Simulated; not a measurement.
A series in volume per atom on CaTiO3

Plane-wave density functional theory, PAW datasets, Gaussian smearing 0.05 eV: one cell in which all forces lie under 0.002 eV/angstrom; stress (xx yy zz yz xz xy) and pressure positive in compression; site moments are of spin alone; formation energy from the elements run alike, uncorrected. The results are calculated, by an electronic-structure code.

Cell of the first row (space group Pm-3m, No. 221):
```
cell vectors (Å)
   3.8076     0.0000     0.0000
   0.0000     3.8076     0.0000
   0.0000     0.0000     3.8076
atoms (fractions of the cell vectors)
Ca  0.00000  0.00000  0.00000
Ti  0.50000  0.50000  0.50000
O   0.00000  0.50000  0.50000
O   0.50000  0.50000  0.00000
O   0.50000  0.00000  0.50000
```

Settings of every row: paw set soft_2; functional PBE; spin treatment none; moment partition spheres; spin axis none; wave cutoff 420 eV; k mesh 8x8x8; SCF start atoms; lower state search light; symmetry use detected.

Atom first moment, atom hubbard u: 0 on all atoms.

```csv
row,volume per atom (Å³),pressure (GPa),formation energy (eV per atom),energy above relaxed cell (meV per atom)
1,11.04,11.61,-3.0557,22.8
2,11.057,11.27,-3.0568,21.65
3,11.233,7.87,-3.0673,11.14
4,11.467,?,?,?
5,11.701,0.02,-3.0785,0
6,11.895,-2.78,-3.0767,1.72
7,11.935,-3.32,-3.076,2.48
8,12.169,-6.33,-3.0689,9.54
9,12.52,-10.28,-3.0506,27.86
10,12.871,-13.65,-3.0243,54.13
```

Question: what pressure and formation energy should row 4 give?

Worked fit of pressure. Take u = (V_r/V)^(2/3) − 1 with V_r = 11.895 Å³ an atom, which is twice the finite (Eulerian) strain; such expansions in the strain, on which the Birch-Murnaghan equation of state is built, carry the rest volume and the bulk modulus. The shown rows have u = 0.05099, 0.04991, 0.03891, 0.01102, 0, -0.00224, -0.01507, -0.03356, -0.05121. Least squares give pressure = −2.775 + 246.16 × u + 683.4 × u² + 449 × u³ GPa; a parabola predicts inner rows, each left out in turn, worse (root mean square 0.014 against 0.0052 GPa). The rows lie off it by 0.00, 0.00, 0.01, 0.00, 0.00, 0.00, 0.00, 0.00, 0.00. The pressure vanishes at u = 0.0109, or V = 11.7 Å³ an atom, and there the bulk modulus at fixed shape and fractions is B = −V dP/dV = (2/3)(1 + u) dP/du = 176 GPa. The withheld row has u = 0.02473, so the fit gives −2.775 + 246.16 × (0.02473) + 683.4 × (0.02473)² + 449 × (0.02473)³ = 3.74 GPa.

The calculation gave 3.74 GPa. The fit meets it to the printed digit.

Worked fit of formation energy. Take u = (V_r/V)^(2/3) − 1 with V_r = 11.895 Å³ an atom, which is twice the finite (Eulerian) strain; such expansions in the strain, on which the Birch-Murnaghan equation of state is built, carry the rest volume and the bulk modulus. The shown rows have u = 0.05099, 0.04991, 0.03891, 0.01102, 0, -0.00224, -0.01507, -0.03356, -0.05121. Least squares give formation energy = −3.07674 − 0.3044 × u + 14.074 × u² eV per atom; a straight line predicts inner rows, each left out in turn, worse (root mean square 0.015 against 9e-05 eV per atom). The rows lie off it by 0.0000, 0.0001, 0.0000, -0.0001, 0.0000, 0.0000, 0.0001, 0.0001, -0.0001. The withheld row has u = 0.02473, so the fit gives −3.07674 − 0.3044 × (0.02473) + 14.074 × (0.02473)² = -3.0757 eV per atom.

The calculation gave -3.0757 eV per atom. The fit meets it to the printed digit.

The other values of row 4: energy above relaxed cell 2.7 meV per atom.

Run times: 10 timed runs behind this (PBE single point; inputs of 5 atoms) took 0.52 to 0.68 s of wall time each (median 0.53 s), on 4 threads of Intel Xeon 6975P-C (Granite Rapids). Launch command: `dft run input.yaml --threads 4 --pin off --max-ram 7168MiB --backend cpu --events-out ev --progress --plain --runs-dir out`. The hosts were shared, so the times are rough. The program was a development build.
